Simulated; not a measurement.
# Rb₂ZrBr₆: reading a single point

```xyz
9
Lattice="0.0000 5.3663 5.3663 5.3663 0.0000 5.3663 5.3663 5.3663 0.0000" Properties=species:S:1:pos:R:3 pbc="T T T"
Zr    0.0000    0.0000    0.0000
Rb    2.6832    2.6832    2.6832
Rb    8.0495    8.0495    8.0495
Br    2.5758    5.3663    5.3663
Br    5.3663    2.5758    5.3663
Br    8.1568    5.3663    5.3663
Br    5.3663    8.1568    5.3663
Br    5.3663    5.3663    2.5758
Br    5.3663    5.3663    8.1568
```

Single point with r2SCAN, no spin polarisation. Cutoff 500 eV, PAW datasets, 4×4×4 Γ-centred k mesh, fermi-dirac filling (width 0.1 eV).

Task: Is it stable against the elements?

Result: -1.86 eV an atom against the elements' usual phases (free molecules for gases, crystals otherwise, with no correction for O₂ or N₂), so it is bound against them; other compounds may still compete. Relaxing would lower it.

Task: What is the character of the valence top and the conduction bottom?

Result: Within 0.7 eV of the edges, the states project mainly on Br p (99 %) below the gap and on Zr d (77 %) and Br p (18 %) above it.

Task: How is the charge shared?

Result: Bader charges in e: Rb +0.89, Zr +2.27, Br -0.67. In the mean Zr gives up most and Br takes most.

Task: What is the band gap?

Result: The gap is 3.26 eV, indirect (the least direct gap found is 3.28 eV). A semilocal functional usually gives too small a gap.

Origin: a known structure type with other elements, at an estimated volume, so it need not be a known compound.

Time and hardware: the run behind this (9 atoms in its input) took 69 s of wall time on one thread (processor not recorded). The program was a development build.
